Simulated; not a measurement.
System: Fe$_{4}$C (parent space group No. 215, strained and rattled), 5 atoms in the cell.

```
Fe C
1.0
     3.77203    0.01392    0.04285
     0.01392    3.77229    0.01348
     0.04285    0.01348    3.87983
Fe C
4 1
Direct
  0.72994 0.36933 0.28629
  0.15800 0.37429 0.79314
  0.15027 0.85578 0.32681
  0.71292 0.81893 0.81067
  0.40917 0.07907 0.06841
```

The calculation used PBE, plane waves, PAW datasets (generated soft set 1).

Cutoff 420 eV; k-mesh 3×3×3 Γ-centred; Fermi–Dirac smearing of 0.15 eV; starting moments Fe1 4, Fe2 4, Fe3 4, Fe4 4 μB.

As given, the pressure is 5.70 GPa.

| atom | Fx (eV/Å) | Fy (eV/Å) | Fz (eV/Å) | moment (μB) |
| --- | --- | --- | --- | --- |
| Fe1 | -0.795 | -0.181 | 0.528 | 1.90 |
| Fe2 | 0.633 | -0.201 | -0.465 | 1.79 |
| Fe3 | -1.507 | -1.813 | 2.179 | 1.26 |
| Fe4 | -0.351 | 0.266 | -0.659 | 1.77 |
| C5 | 2.020 | 1.928 | -1.584 | -0.10 |
Site moments are counted near each atom and needn't add up to the net moment.

The cell is scaled to 98 % of its volume at fixed fractional coordinates. What happens?

The pressure increases by 3.82 GPa to 9.52 GPa, a clamped-ion bulk modulus of about 189 GPa at this volume, and the free energy changes by +10.4 meV/atom.

| atom | Fx (eV/Å) | Fy (eV/Å) | Fz (eV/Å) | moment (μB) |
| --- | --- | --- | --- | --- |
| Fe1 | -0.789 | -0.124 | 0.648 | 1.85 |
| Fe2 | 0.617 | -0.135 | -0.577 | 1.74 |
| Fe3 | -1.646 | -2.004 | 2.386 | 1.20 |
| Fe4 | -0.306 | 0.226 | -0.783 | 1.71 |
| C5 | 2.124 | 2.036 | -1.674 | -0.09 |
Site moments are counted near each atom and needn't add up to the net moment.

The stress includes the program's correction for the finite plane-wave basis.

The k-mesh is coarse, so these values belong to this mesh and can lie far from the converged ones. One magnetic order was tried; another may lie lower.
